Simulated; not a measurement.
Computed with DFT PBE, scalar-relativistic, plane waves, PAW. Cutoff 420 eV, Γ-centred meshes of about 0.25 Å⁻¹ or finer for metals and 0.3 Å⁻¹ for insulators (2π included), Gaussian smearing. No spin polarisation.

A search for Ta₆Mo relaxed 14 candidates briefly (structure types from databases with the species swapped, cells proposed by chemical analogy and random cells on Wyckoff sites, of up to 7 atoms) and refined the best few, then tested the leader with random kicks.

The zero of energy is the elements' standard structures at the same level; no fitted shifts are applied.

Question: Which structure came out lowest?

Answer: Space group R-3m (No. 166), trigonal, a = 4.671 Å, c = 19.855 Å. Ta on its first site is surrounded by 1 Mo at 2.80 Å, 7 Ta at 2.83–2.91 Å and 6 Ta at 3.29–3.30 Å; around Ta on its second site lie 8 Ta at 2.77–2.88 Å, 3 Ta at 3.30 Å and 3 Mo at 3.31 Å; around Ta on its third site lie 5 Ta at 2.84–2.91 Å, 3 Mo at 2.85 Å and 6 Ta at 3.26–3.29 Å; around Mo lie 8 Ta at 2.80–2.85 Å and 6 Ta at 3.31 Å. It came from a cell proposed by chemical analogy (R-3m). The next of the refined candidates, in R-3 (No. 148), is level with it within the noise. Its energy over the elements is −0.04 eV/atom, and it has no gap on the mesh. Its phonons weren't computed. With its atoms moved at random it came back.

```cif
data_structure
_symmetry_space_group_name_H-M 'R-3m:H'
_symmetry_Int_Tables_number 166
_cell_length_a 4.6712
_cell_length_b 4.6712
_cell_length_c 19.8550
_cell_angle_alpha 90.000
_cell_angle_beta 90.000
_cell_angle_gamma 120.000
_cell_volume 375.19
loop_
_atom_site_label
_atom_site_type_symbol
_atom_site_symmetry_multiplicity
_atom_site_Wyckoff_symbol
_atom_site_fract_x
_atom_site_fract_y
_atom_site_fract_z
_atom_site_occupancy
Ta1 Ta 6 c 0.00000 0.00000 0.85916 1
Ta2 Ta 6 c 0.66667 0.33333 0.90311 1
Ta3 Ta 6 c 0.00000 0.00000 0.71271 1
Mo1 Mo 3 a 0.00000 0.00000 0.00000 1
```

It is the lowest that this search found, not a proven ground state; larger cells weren't tried, and a mixture of other phases may lie lower. Spin–orbit coupling, which can matter for Ta, is left out. The runs of the search kept here took about 190 CPU minutes on Arm Neoverse V2, a shared host. Some types were kept out of the candidates beforehand, so the set may lack a known form.
